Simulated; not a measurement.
Charge transition levels of a N vacancy in zincblende BN

Supercell of 63 atoms (a = 7.212 Å, b = 7.212 Å, c = 7.212 Å, α = 90.00°, β = 90.00°, γ = 90.00°), the single k point (¼, ¼, ¼), the program with PAW and plane waves, without spin–orbit coupling. Each charge state was relaxed with PBEsol; other functionals are single points on PBEsol atoms; where several starts ran, each row takes the lowest. The valence top and gap of the host come from its small cell on a dense mesh, lined up by the mean potential. Energies hold the monopole and alignment terms (assumed dielectric constant 7.1) and put the Fermi level at the host's valence top.

PBEsol (host gap 4.30 eV):

| charge | energy less that of q = +3 (eV) | moment (μB) | nearest atoms to the placed atom or the middle of the vacant sites (Å) |
| --- | --- | --- | --- |
| +3 | 0.000 | 0.0 | B 1.91, B 1.91, B 1.91, B 1.91 |
| +2 | -0.525 | 1.0 | B 1.78, B 1.79, B 1.79, B 1.80 |
| +1 | -0.884 | 0 (no spin) | B 1.65, B 1.65, B 1.65, B 1.65 |
| 0 | 2.693 | 1.0 | B 1.56, B 1.56, B 1.57, B 1.70 |
| −1 | 6.505 | 0 (no spin) | B 1.09, B 1.57, B 1.57, B 1.58 |

**Question.** Where do the PBEsol transition levels lie? A level (q/q′) is [E(q′) − E(q)]/(q − q′).

**Answer.** Among the charges computed, from the valence top: (+3/+2) at -0.52 eV, below the gap; (+2/+1) at -0.36 eV, below the gap; (+1/0) at 3.58 eV; (0/−1) at 3.81 eV.

HSE06 (host gap 5.80 eV):

```csv
charge,energy less that of q = +3 (eV),moment (μB),nearest atoms to the placed atom or the middle of the vacant sites (Å)
+3,0.000,0 (no spin),"B 1.91, B 1.91, B 1.91, B 1.91"
+2,0.387,1.0,"B 1.78, B 1.79, B 1.79, B 1.80"
+1,0.971,0 (no spin),"B 1.65, B 1.65, B 1.65, B 1.65"
0,5.471,1.0,"B 1.56, B 1.56, B 1.57, B 1.70"
−1,10.225,0 (no spin),"B 1.09, B 1.57, B 1.57, B 1.58"
```

**Question.** Where do the HSE06 transition levels lie? A level (q/q′) is [E(q′) − E(q)]/(q − q′).

**Answer.** Among the charges computed, from the valence top: (+3/+2) at 0.39 eV; (+2/+1) at 0.58 eV; (+1/0) at 4.50 eV; (0/−1) at 4.75 eV.

**Question.** By HSE06 the formation energies against the elements at the valence top are 2.60 eV (q = +3), 3.00 eV (q = +2), 3.58 eV (q = +1), 8.08 eV (q = 0), 12.83 eV (q = −1). Which of these states is stable with the Fermi level 1.45 eV above the valence top?

**Answer.** E(q) + q·E_F gives 6.95 eV (q = +3), 5.90 eV (q = +2), 5.03 eV (q = +1), 8.08 eV (q = 0), 11.38 eV (q = −1), so q = +1.

A level within a few tenths of an eV of an edge may be shallow, or near the edge only because that functional's gap is too small. A cell of this size at one k point can't place a shallow carrier.

Each state relaxed from few starts and may have missed a lower structure; the nearest atoms show where the structure changes with the charge.

The alignment term reaches 1.44 eV here, and the levels are uncertain by a good part of that.

A level outside the gap means that one of its two charge states isn't stable for a Fermi level in the gap, in this cell.

The levels follow the filling of the four boron dangling bonds around the vacancy, which in tetrahedral symmetry form a bonding a₁ state below a t₂ set. The first two electrons added to q = +3 enter a₁ and draw the boron atoms inward, from 1.91 to 1.65 Å. The next must occupy t₂, hence the wide interval between (+2/+1) and (+1/0). Partial t₂ filling also invites a Jahn–Teller distortion, consistent with the unequal distances in the neutral state.

Both functionals place (+1/0) and (0/−1) high in the gap, so q = +1 prevails over most of it among the charges computed. This suggests a deep donor that compensates holes rather than a source of free electrons. Whether +2 and +3 are ever stable remains open: only HSE06 brings their levels into the gap, probably because it lowers the valence top. For q = −1, two t₂ electrons could favour a triplet; the state listed has no spin, and the document does not say whether a triplet was tried. A triplet ground state below the listed one would lower (0/−1).

Wall-clock times, where recorded: PBEsol single point (2 runs, 2 to 12 atoms), 0.5 to 3.6 s each on 7 to 8 threads, plus one NVIDIA GB300 GPU for one of the runs; PBEsol relaxation (5 runs, 63 atoms), 8.8 to 56 s each on one NVIDIA H100 GPU, with 2 threads; HSE06 single point (7 runs, 2 to 63 atoms), 11 s to 12 min each on 2 to 8 threads, plus one NVIDIA GB300 or H100 GPU for 6 of the runs. They ran on 2 to 8 threads of AMD EPYC 7R13 or Arm Neoverse V2 (where recorded), plus one NVIDIA GB300 or H100 GPU for 12 of the runs. Launch command of the longest: `dft run in.yaml --threads 8 --pin off --max-ram 118750MiB --runs-dir r --events-out ev --progress --plain --backend cuda --devices 0,`. Each time covers all that its run computed. Some machines were shared, so the times are rough. The program was a development build.
